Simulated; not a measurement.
All numbers below come from DFT PBE, scalar-relativistic, plane waves, PAW. All cells share a 420 eV cutoff and Γ-centred k meshes spaced at most about 0.3 Å⁻¹ (about 0.25 or finer for metals, 2π included). No spin polarisation.

These are static total energies at zero pressure.

Two forms of Ge3Br4 were relaxed alike.

A.

Space group I4/mcm (No. 140). a = 12.999 Å, b = 12.999 Å, c = 7.359 Å, α = 90.00°, β = 90.00°, γ = 90.00°
```csv
atom,site,symmetry,x,y,z
Ge,8h,m.2m,0.0944,0.5944,0.5000
Ge,4b,-42m,0.0000,0.5000,0.2500
Br,16k,m..,0.2713,0.5669,0.5000
```

B.

Space group P-3m1 (No. 164). a = 4.176 Å, b = 4.176 Å, c = 16.083 Å, α = 90.00°, β = 90.00°, γ = 120.00°
| atom | site | symmetry | x | y | z |
| --- | --- | --- | --- | --- | --- |
| Ge | 2d | 3m. | 0.6667 | 0.3333 | 0.9780 |
| Ge | 1b | -3m. | 0.0000 | 0.0000 | 0.5000 |
| Br | 2d | 3m. | 0.6667 | 0.3333 | 0.8324 |
| Br | 2d | 3m. | 0.3333 | 0.6667 | 0.5966 |

Question: Which is lower in energy, and by how much?

Answer: B is lower, by 69 meV/atom. A has space group I4/mcm (No. 140), 44.4 Å³/atom and a gap of 0.62 eV on its mesh; B has space group P-3m1 (No. 164), 34.7 Å³/atom and no gap. Counting Br atoms around Ge (those within 1.25 times the shortest such distance or 1.15 times the sum of covalent radii; the shortest distance is added where it is long for a bond; a slash parts the counts of unlike sites), A has Ge 2/8 from 4.1 Å and B has Ge 1/6 from 2.9 Å. A holds Ge–Ge chains (shortest 2.53 Å); B holds Ge–Ge nets (shortest 2.51 Å). In A, Ge on a site of symmetry m2m is surrounded by 2 Br at 2.33 Å and 2 Ge at 2.53 Å; around Ge on a site of symmetry -42m lie 4 Ge at 2.53 Å; around Br lies 1 Ge at 2.33 Å. In B, Ge on a site of symmetry 3m is surrounded by 1 Br at 2.34 Å and 3 Ge at 2.51 Å; Ge on a site of symmetry -3m has 6 Br at 2.87 Å; around Br on its first site lies 1 Ge at 2.34 Å; 1 more site not described. Both come from invented guesses.

No dispersion correction is applied, so the spacing and binding between layers, chains or molecules are poorly described (I4/mcm, P-3m1), and this can change margins and order among such cells. Kohn–Sham gaps at this level usually fall short of measured ones. Cells relaxed within their symmetry can be saddle points.
